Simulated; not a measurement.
**Equation of state of tin, dhcp**

Computed with DFT, LDA (PW92), plane waves (420 eV) with PAW, scalar-relativistic. The PAW files were generated under PBE, with cores re-solved for the functional.

The cell is scaled uniformly from the relaxed one, with fractional coordinates and shape fixed. Energies are extrapolated to zero smearing, pressures are those at the given smearing. Magnetic state: spin not included.

```tsv
V (Å³/atom)	E − E₀ (meV/atom)	P (GPa)
22.607	89.0	10.29
23.635	37.2	6.11
24.663	9.3	2.81
25.690	0.1	0.19
26.718	5.8	-1.90
27.746	23.6	-3.58
28.773	51.0	-4.93
```

Question: Fit a third-order Birch-Murnaghan equation.

Answer: V₀ = 25.77 Å³/atom, B₀ = 57 GPa, B₀′ = 4.7.

Timing: 7 timed runs behind this (inputs of 4 atoms) took 5.3 to 7.1 s of wall time each (median 6 s), on 2 threads (processor not recorded). The program was a development build.
